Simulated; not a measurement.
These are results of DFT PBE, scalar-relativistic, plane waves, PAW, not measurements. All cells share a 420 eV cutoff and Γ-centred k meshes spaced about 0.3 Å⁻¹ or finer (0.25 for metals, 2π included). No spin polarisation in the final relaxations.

All energies are static (0 K, no zero-point motion). All come from trial cells, and lower structures may exist.

Question: Which of these relaxed structures of KTl3In3 is the lowest in energy?
A.

```xyz
7
Lattice="6.5218 0.0000 0.0000 -3.2609 5.6480 0.0000 0.0000 0.0000 6.2687" Properties=species:S:1:pos:R:3 pbc="T T T"
K     0.0000    0.0000    3.1344
Tl    0.0000    3.7653    3.1344
Tl    3.2609    1.8827    3.1344
Tl    0.0000    0.0000    0.0000
In    3.2609    0.0000    0.0000
In   -1.6304    2.8240    0.0000
In    1.6304    2.8240    0.0000
```

B.

```xyz
7
Lattice="4.7098 0.0000 0.0000 0.0000 4.7098 0.0000 0.0000 0.0000 10.7525" Properties=species:S:1:pos:R:3 pbc="T T T"
K     0.0000    0.0000    2.4266
Tl    2.3549    0.0000    9.3533
Tl    0.0000    2.3549    9.3533
Tl    2.3549    2.3549    0.9455
In    0.0000    0.0000    6.2755
In    2.3549    2.3549    4.2859
In    2.3549    2.3549    7.1834
```

C.

```xyz
7
Lattice="6.5886 0.0000 0.0000 -3.2943 5.7059 0.0000 0.0000 0.0000 6.3516" Properties=species:S:1:pos:R:3 pbc="T T T"
K     0.0000    0.0000    0.0000
Tl    3.2943    0.0000    3.1758
Tl   -1.6472    2.8529    3.1758
Tl    1.6472    2.8529    3.1758
In    0.0000    0.0000    3.1758
In    0.0000    3.8039    0.0000
In    3.2943    1.9020    0.0000
```

D.

```xyz
7
Lattice="6.9476 0.0000 0.0000 -3.4738 6.0168 0.0000 0.0000 0.0000 6.0336" Properties=species:S:1:pos:R:3 pbc="T T T"
K     0.0000    0.0000    3.0168
Tl    3.4738    0.0000    0.0000
Tl   -1.7369    3.0084    0.0000
Tl    1.7369    3.0084    0.0000
In    3.4738    0.0000    3.0168
In   -1.7369    3.0084    3.0168
In    1.7369    3.0084    3.0168
```

Answer: A. It has space group P6/mmm (No. 191); the next, B, with space group P4mm (No. 99), lies 13 meV/atom higher. Counting all near atoms (those within 1.25 times the shortest distance at each site; a plus sign parts nearer from farther groups; a slash parts the counts of unlike sites), the lowest has K 2+6, Tl 8/12, In 6+4 and the next has K 9+4, Tl 9/8+2, In 1+1/1+8/4+9. Even the lowest lies +0.04 eV/atom against the elements.

For metals, differences of a few meV/atom aren't resolved. Spin–orbit coupling, which can matter for Tl, is left out. Cells relaxed within their symmetry can be saddle points; a later kick test found a lower structure for KTl3In3 P4mm. Some candidate types were left out of the draw beforehand, so a known form may be missing.

Cost: 8 of the runs behind this (PBE cell relaxation; inputs of 7 atoms) took 12 s to 2.3 min of wall time each (median 50 s), on one thread of Intel Xeon 6975P-C (Granite Rapids). Launch command: `dft run input.yaml --threads 1 --pin off --max-ram 2560MiB --backend cpu --events-out ev --progress --plain --runs-dir out`. The hosts were shared, so the times are rough. The program was a development build.
